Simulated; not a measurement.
Level of theory: DFT PBE, scalar-relativistic, plane waves, PAW. All cells share a 420 eV cutoff and Γ-centred k meshes spaced at most about 0.3 Å⁻¹ (2π included). No spin polarisation in the final relaxations.

Energies over the elements count from the elements' standard structures at the same level, with no fitted energy shifts.

A relaxed structure of ZnCdSe2 has 26.50 Å³/atom, −0.659 eV/atom against the elements, a gap of 0.70 eV on its mesh:

```xyz
4
Lattice="4.1985 0.0000 0.0000 0.0000 4.1985 0.0000 0.0000 0.0000 6.0145" Properties=species:S:1:pos:R:3 pbc="T T T"
Zn    2.0992    2.0992    3.0073
Cd    0.0000    0.0000    0.0000
Se    0.0000    2.0992    1.6417
Se    2.0992    0.0000    4.3728
```

Problem. Te takes the place of Se on the same sites, and the cell is relaxed. What changes?

Solution. ZnCdTe2 has a = 4.511 Å, c = 6.438 Å: 32.75 Å³/atom, −0.454 eV/atom against the elements, a gap of 0.72 eV on its mesh. The volume per atom changes by +23.6 % and the formation energy by +0.205 eV/atom (from unrounded values). The gap widens by 0.02 eV. Covalent radii: Se 1.20 Å, Te 1.38 Å; electronegativities 2.55 and 2.10. The cell follows the size of the atom. Zn is surrounded by 4 Te at 2.70 Å; Cd has 4 Te at 2.85 Å; Te has 2 Zn at 2.70 Å and 2 Cd at 2.85 Å.

```
Zn Cd Te
1.0
     4.51070    0.00000    0.00000
     0.00000    4.51070    0.00000
     0.00000    0.00000    6.43812
Zn Cd Te
1 1 2
Cartesian
  2.2553 2.2553 0.0000
  0.0000 0.0000 3.2191
  2.2553 0.0000 4.9555
  0.0000 2.2553 1.4826
```

The two cells were relaxed from separate starts that ended on the same group and sites; neither need be the stable form of its compound. Spin–orbit coupling, which can matter for Te, is left out. Kohn–Sham gaps at this level usually fall short of measured ones. The missing spin–orbit coupling can work the other way here. The reference forms of Se and Te are held partly by dispersion forces, which this level lacks. Cells relaxed within their symmetry can be saddle points.

Timing: of two of the runs behind this (PBE cell relaxation; inputs of 4 atoms), the shorter took 83 s of wall time and the longer 86 s, on one thread of Intel Xeon at 2.7 GHz. Launch command: `dft run input.yaml --threads 1 --pin off --max-ram 2560MiB --backend cpu --events-out ev --progress --plain --runs-dir out`. The hosts were shared with other jobs. The program was a development build.
